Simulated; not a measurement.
One slab under several functionals: fcc Al (111), 5 layers

All-electron LAPW, scalar-relativistic, no spin–orbit coupling; no spin polarisation. Each functional has its own bulk lattice constant and relaxed 1×1 slab, with 16 to 20 Å of vacuum and a dipole correction.

```json
{"functional": "LDA", "area (Å²)": "6.87", "γ (J/m²)": "0.99", "Φ (eV)": "4.25", "Δd12 (%)": "2.0"}
{"functional": "PBEsol", "area (Å²)": "6.98", "γ (J/m²)": "0.97", "Φ (eV)": "4.15", "Δd12 (%)": "1.5"}
{"functional": "PBE", "area (Å²)": "7.07", "γ (J/m²)": "?", "Φ (eV)": "4.11", "Δd12 (%)": "1.6"}
{"functional": "r²SCAN", "area (Å²)": "6.90", "γ (J/m²)": "?", "Φ (eV)": "4.13", "Δd12 (%)": "1.8"}
```

Problem. Give the missing entry: row "r²SCAN", column "γ (J/m²)".

Solution. 0.95.

Problem. Fill in "γ (J/m²)" for the row "PBE".

Solution. 0.85.

Timing: 12 timed runs behind this (inputs of 3 to 5 atoms) took 5.3 to 34 s of wall time each (median 11 s), on 2 threads of various Intel Xeon processors. The hosts were shared, and the program was a development build.
